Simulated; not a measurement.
Theory: DFT PBE, scalar-relativistic, plane waves, PAW. Each cell gets a short relaxation within its symmetry: 420 eV, a coarse mesh through Γ, smearing of 0.2 eV, at most 16 steps to 0.08 eV/Å and 0.8 GPa. Magnetic atoms start with parallel moments. Energies are free energies per atom, good to about 0.1 eV/atom between metallic cells, end volumes are rough, and groups of ends are read at 0.1 Å.

Two trial cells of Rb₃Ti₃I, not yet relaxed:

A.

```xyz
7
Lattice="7.0558 0.0000 0.0000 -3.5279 6.1105 0.0000 0.0000 0.0000 5.2194" Properties=species:S:1:pos:R:3 pbc="T T T"
Rb    3.5279    0.0000    0.0000
Rb   -1.7640    3.0553    0.0000
Rb    1.7640    3.0553    0.0000
Ti    3.5279    0.0000    2.6097
Ti   -1.7640    3.0553    2.6097
Ti    1.7640    3.0553    2.6097
I     0.0000    0.0000    0.0000
```

B.

```xyz
7
Lattice="6.7245 0.0000 0.0000 -3.3622 5.8236 0.0000 0.0000 0.0000 6.2482" Properties=species:S:1:pos:R:3 pbc="T T T"
Rb    3.3622    0.0000    3.1241
Rb   -1.6811    2.9118    3.1241
Rb    1.6811    2.9118    3.1241
Ti    3.3622    0.0000    0.0000
Ti   -1.6811    2.9118    0.0000
Ti    1.6811    2.9118    0.0000
I     0.0000    0.0000    3.1241
```

Question: Which is lower as given, and which after relaxing?

Answer: As given, B is lower by 0.42 eV/atom. Relaxed, both fall into the same structure. A goes from P6/mmm at 32.1 Å³/atom to P6/mmm at 41.8 Å³/atom and gains 0.53 eV/atom. B goes from P6/mmm at 35.0 Å³/atom to P6/mmm at 42.3 Å³/atom and gains 0.12 eV/atom. The closest pair in A goes from Rb–Ti at 2.61 Å to Rb–I, Rb–Rb and Ti–Ti at 3.42 Å. The closest pair in B goes from Rb–Ti at 3.12 Å to Rb–I, Rb–Rb and Ti–Ti at 3.42 Å. At the end, in A: around Rb lie 2 I at 3.42 Å, 4 Rb at 3.42 Å and 2 Ti at 3.61 Å; around Ti lie 4 Ti at 3.42 Å and 2 Rb at 3.61 Å; around I lie 6 Rb at 3.42 Å. The lowest end among all the guesses of this search lies 0.17 eV/atom under the better of the two.

Spin–orbit coupling, which can matter for I, is left out. Other magnetic orders may lie lower.

Time and hardware: of two of the runs behind this (PBE cell relaxation; inputs of 7 atoms), the shorter took 1.9 min of wall time and the longer 3.5 min, on one thread of Intel Xeon at 2.7 GHz. Launch command: `dft run input.yaml --threads 1 --pin off --max-ram 2560MiB --backend cpu --events-out ev --progress --plain --runs-dir out`. The hosts were shared, so the times are rough. The program was a development build.
